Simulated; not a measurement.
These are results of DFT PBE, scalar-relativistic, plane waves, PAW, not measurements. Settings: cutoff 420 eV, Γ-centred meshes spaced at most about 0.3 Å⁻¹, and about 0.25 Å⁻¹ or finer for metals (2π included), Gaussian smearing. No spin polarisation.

Temperature and zero-point effects are left out.

Two relaxed structures of Cd2SnO3:

A.

```
Cd Sn O
1.0
     2.44711   -5.39050    0.00000
     2.44711    5.39050    0.00000
     0.00000    0.00000    3.65053
Cd Sn O
2 1 3
Direct
  0.64868 0.35132 0.50000
  0.35132 0.64868 0.50000
  0.00000 0.00000 0.00000
  0.14726 0.85274 0.50000
  0.85274 0.14726 0.50000
  0.50000 0.50000 0.00000
```

B.

```
Cd Sn O
1.0
     2.98999    0.00000    0.00000
     0.00000    2.98999    0.00000
     0.00000    0.00000    9.08475
Cd Sn O
2 1 3
Direct
  0.00000 0.00000 0.33974
  0.00000 0.00000 0.66026
  0.00000 0.00000 0.00000
  0.50000 0.50000 0.18041
  0.50000 0.50000 0.50000
  0.50000 0.50000 0.81959
```

Task: Which would you expect to be lower, and how large is the difference?

Result: A is lower, by 0.33 eV/atom. A has space group Cmmm (No. 65), 16.1 Å³/atom and no gap on its mesh; B has Cd and Sn ordered on caesium chloride sites, space group P4/mmm (No. 123), 13.5 Å³/atom and no gap. Counting O atoms around Cd and Sn (those within 1.25 times the shortest such distance or 1.15 times the sum of covalent radii; a plus sign parts nearer from farther groups; the shortest distance is added where it is long for a bond), A has Cd 1+4, Sn 6 from 2.4 Å and B has Cd 8 from 2.6 Å, Sn 8 from 2.7 Å. The lower one is the more open, so pressure narrows the difference. Both come from invented guesses. The lowest form computed isn't among them: it has space group P4mm (No. 99), 15.1 Å³/atom and lies 145 meV/atom below the best shown.

The zero gap of Cmmm may come from the functional, which often closes small gaps. Cells relaxed within their symmetry can be saddle points. Some candidate types were left out of the draw beforehand, so a known form may be missing.
